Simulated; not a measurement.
Input

```yaml
crystal:
  lattice:
    - [3.4099606388, 0.0, 0.0]
    - [-1.7049803194, 2.9531125391, 0.0]
    - [0.0, 0.0, 11.1369314463]
  atoms:
    - { symbol: Tl, position: [0.0, 0.0, 0.0] }
    - { symbol: Tl, position: [0.0, 0.0, 0.5] }
    - { symbol: Tl, position: [0.3333333333, 0.6666666667, 0.25] }
    - { symbol: Tl, position: [0.6666666667, 0.3333333333, 0.75] }
hamiltonian:
  xc: rpbe
  pseudopotentials:
    kind: paw
    paw:
      Tl: "pseudopotentials/Tl.paw"
basis:
  ecutwfc: 420
  fft_grid_basis: typed
kpoints:
  mp_grid: { grid: [11, 11, 3], shift: [0, 0, 0] }
magnetization:
  spin_polarized: false
scf:
  occupations: { method: fermi_dirac, width: 0.1 }
relax:
  max_steps: 60
  f_tol: 0.01
  cell: {}
```

and its output:

```
Engine: dft, aarch64-unknown-linux-gnu
Pseudopotentials: kind: paw
Pseudopotential: Tl, paw, valence charge 13, recommended cutoff 420 eV (normal) 
Functional definition: RPBE
  parameter kappa = 0.804
  parameter beta = 0.06672455060314922
  exchange = rpbe_x(kappa = kappa, mu = beta*pi^2/3)
  correlation = pbe_c(beta = beta)
Crystal: 4 atoms, lattice volume = 112.149 Å³
Basis set: ecut = 420 eV, 2173 PW (Γ), exchange–correlation on 48×48×150 points (8 copies of the dense FFT grid, shifted against one another)
Bands: 32, of which v1, the nominal top of the filled ones, is band 26 counted from 1 (25 counted from 0)
Symmetry: 24 space group operations
Space group: P63/mmc (ITA 194), of the structure as read, at distance tolerance 4.8e-5 Å
k-points: 32 of 363
Non-local potential: Tl, projectors of the file, l = 0: 2, l = 1: 2, l = 2: 2, l = 3: 1
PAW form: soft (Blöchl's): semilocal exchange-correlation on the pseudo side does not see the compensation charge
PAW frozen core: Tl, regenerated for the run's functional, and the local potential with it (the file was generated under x = pbe(κ = 0.804, μ = 0.2195149727645171), c = pbe(β = 0.06672455060314922))
PAW one-centre angular grid: Tl, 590 points (default); XC on 64 Gauss nodes
Initial density: superposition of atomic densities (neutral atoms: chi_scale 0, normalization atom), corrected by the library's trained network
Initial wavefunctions: pseudopotential atomic-orbital guess
Functional: x = rpbe, c = pbe(β = 0.06672455060314922)
SCF iter   1: F=—  HF=-45836.113262 eV  |F-HF|=—  |Δ(HF+E_count)|=         —  Δρ=2.31e-3  dr2=5.82e-3  ethr=1.77e-3  ⟨swp⟩=6.6  Hψ=4400  notcnv=0
SCF iter   2: F=—  HF=-45836.108397 eV  |F-HF|=—  |Δ(HF+E_count)|=   4.87e-3  Δρ=1.09e-3  dr2=1.59e-3  ethr=1.12e-5  ⟨swp⟩=2.2  Hψ=2097  notcnv=0
SCF iter   3: F=—  HF=-45836.108032 eV  |F-HF|=—  |Δ(HF+E_count)|=   3.65e-4  Δρ=1.93e-4  dr2=1.39e-4  ethr=3.05e-6  ⟨swp⟩=2.0  Hψ=1837  notcnv=0
SCF iter   4: F=—  HF=-45836.108021 eV  |F-HF|=—  |Δ(HF+E_count)|=   1.14e-5  Δρ=4.72e-5  dr2=9.93e-6  ethr=2.67e-7  ⟨swp⟩=2.0  Hψ=1138  notcnv=0
SCF iter   5: F=—  HF=-45836.108017 eV  |F-HF|=—  |Δ(HF+E_count)|=   3.79e-6  Δρ=1.59e-5  dr2=2.35e-7  ethr=1.91e-8  ⟨swp⟩=2.8  Hψ=1752  notcnv=0
SCF iter   6: F=-45836.108017 eV  HF=-45836.108017 eV  |F-HF|=1.14e-8  |Δ(HF+E_count)|=   8.12e-8  Δρ=4.43e-6  dr2=1.92e-8  ethr=1.92e-10  ⟨swp⟩=4.0  Hψ=3567  notcnv=0
SCF 1 converged in 6 iterations: F = -45836.108017 eV  dr2 = 1.92e-8
relax step   1: F+E_penalty+E_count = -45836.10801719 eV  Δ(F+E_penalty+E_count) = +0.000e0 eV  max|allowed force component| = 2.313e-18 eV/Å  Δτ_max = 0.0000 Å  P = +5.817 GPa  Ω = 112.149 Å³  (6 SCF iters, dr2 threshold 1.00e-7 eV, accepted)
...
relax step   7: F+E_penalty+E_count = -45836.43677531 eV  Δ(F+E_penalty+E_count) = -1.070e-4 eV  max|allowed force component| = 4.626e-18 eV/Å  Δτ_max = 0.0000 Å  P = -0.003 GPa  Ω = 134.145 Å³  energy of the carried Pulay correction = +4.643e-5 eV  (4 SCF iters, dr2 threshold 1.32e-8 eV, accepted)
iter 1 solved again at ethr=5.87e-9 eV; its pass at ethr=3.10e-3 eV (dr2=3.05e-6 eV) is discarded
SCF iter   1: F=—  HF=-45836.436741 eV  |F-HF|=—  |Δ(HF+E_count)|=         —  Δρ=3.74e-6  dr2=6.22e-9  ethr=5.87e-9  ⟨swp⟩=3.3  Hψ=7204  notcnv=0
SCF iter   2: F=—  HF=-45836.436736 eV  |F-HF|=—  |Δ(HF+E_count)|=   5.02e-6  Δρ=1.97e-6  dr2=2.29e-9  ethr=1.20e-11  ⟨swp⟩=2.0  Hψ=1879  notcnv=0
SCF iter   3: F=—  HF=-45836.436736 eV  |F-HF|=—  |Δ(HF+E_count)|=   5.14e-9  Δρ=4.19e-7  dr2=2.66e-10  ethr=4.39e-12  ⟨swp⟩=2.0  Hψ=1861  notcnv=0
SCF iter   4: F=-45836.436736 eV  HF=-45836.436736 eV  |F-HF|=2.18e-11  |Δ(HF+E_count)|=  2.84e-10  Δρ=1.41e-7  dr2=2.80e-11  ethr=1.00e-12  ⟨swp⟩=3.0  Hψ=3913  notcnv=0
SCF 8 converged in 4 iterations: F = -45836.436736 eV  dr2 = 2.80e-11
relax step   8: F+E_penalty+E_count = -45836.43673571 eV  Δ(F+E_penalty+E_count) = +3.960e-5 eV  max|allowed force component| = 6.939e-18 eV/Å  Δτ_max = 0.0000 Å  P = -0.003 GPa  Ω = 134.145 Å³  stress off target by 7.65e-3 GPa  SCF on the basis re-selected at this cell (its energy is not comparable with the rows above)  (4 SCF iters)
basis re-selected at this cell: Δ(F+E_penalty+E_count) = +3.960e-5 eV, ΔP = +0.000 GPa vs the last step (what re-selecting the basis moved, of the pressure what is left beyond the Pulay correction that the steps carried, after the strain that the cell walked since its last selection, with what the two solves' SCF thresholds leave and, on support functions, any second-order correction that the steps lacked; it is no measure of the basis error at this ecutwfc). This SCF's stress stands 7.65e-3 GPa from its target on what of the cell is left free (relax.cell.stress_tol is 5.00e-2 GPa) and its largest allowed force component is 6.94e-18 eV/Å (relax.f_tol is 1.00e-2 eV/Å): within both
SCF converged after 4 iterations
Free energy (F): -45836.436736 eV
Harris-Foulkes:  -45836.436736 eV  (|F-HF|=2.18e-11)
Internal energy: -45836.354726 eV  (E = F + TS)
E sigma→0 (E₀):  -45836.395731 eV
Entropy (-TS):   -0.082010 eV (-20.503 meV/atom)
Fermi energy:    8.475837 eV
--- Per-component energies (eV) ---
  E_band       = -64.795544
  E_kinetic    = 1331.380302
  E_local      = -3868.009522  (includes V_loc(G=0)·N_el)
  E_nonlocal   = 1267.217068
  E_hartree    = 1429.171679
  E_xc         = -922.976618
  E_vxc        = -564.811891  (∫ρ·V_xc dr)
  E_paw        = -40714.694680  (= ΣΔE_a)
  E_vpaw       = -1088.914894  (= ΣTr[D̂ρ^β])
  E_aug_tail   = 0.000138  (compensation charges beyond the density's cutoff)
  E_ewald      = -4358.839164
  E_core_change = 0.396071  (= ΣΔE_core)
  E_smearing   = -0.082010  (= −TS)
  E_closure    = 0.000000  (closes the sum)
  Σ components = -45836.436736   (vs F -45836.436736, Δ=0.00e0)
--- Forces (eV/Å), atoms counted from 1 ---
  atom   1  Tl     0.00000000    -0.00000000     0.00000000
  atom   2  Tl     0.00000000    -0.00000000     0.00000000
  atom   3  Tl     0.00000000     0.00000000    -0.00000000
  atom   4  Tl    -0.00000000     0.00000000     0.00000000
  max |Σ_I F_I| component: 1.07e-31 eV/Å
--- Stress (GPa, compression-positive) ---
       -0.000502      -0.000000       0.000000
       -0.000000      -0.000502       0.000000
        0.000000       0.000000      -0.007649
  P = ⅓ Tr σ = -0.0029 GPa (-0.029 kbar)
--- Relaxed structure (6 steps of the walk, 6 accepted, 2 SCFs on fresh bases) ---
  F+E_penalty+E_count = -45836.43673571 eV   max|allowed force component| = 6.939e-18 eV/Å   (the final SCF, on the basis selected at the relaxed cell)
  cell:  # Å, volume = 134.1445 Å³
    - [3.6433391312510173, -1.1984158761318345e-32, -2.4513052011787524e-33]
    - [-1.8216695656255086, 3.1552242422653083, 6.3516778765601085e-18]
    - [-8.005962787042732e-33, 2.3953777630743138e-17, 11.669255978087865]
  atoms:
    - { symbol: Tl, position: [3.8511170222350162e-34, -4.6450093687802914e-35, 3.09048096040057e-36] }
    - { symbol: Tl, position: [3.851859888774472e-34, 7.703719777548943e-34, 0.5] }
    - { symbol: Tl, position: [0.33333333333333326, 0.6666666666666666, 0.25] }
    - { symbol: Tl, position: [0.6666666666666667, 0.3333333333333333, 0.7500000000000001] }
```

Run time: the RPBE relaxation behind this (4 atoms in its input) took 14 s of wall time on 2 threads (processor not recorded). The program was a development build.
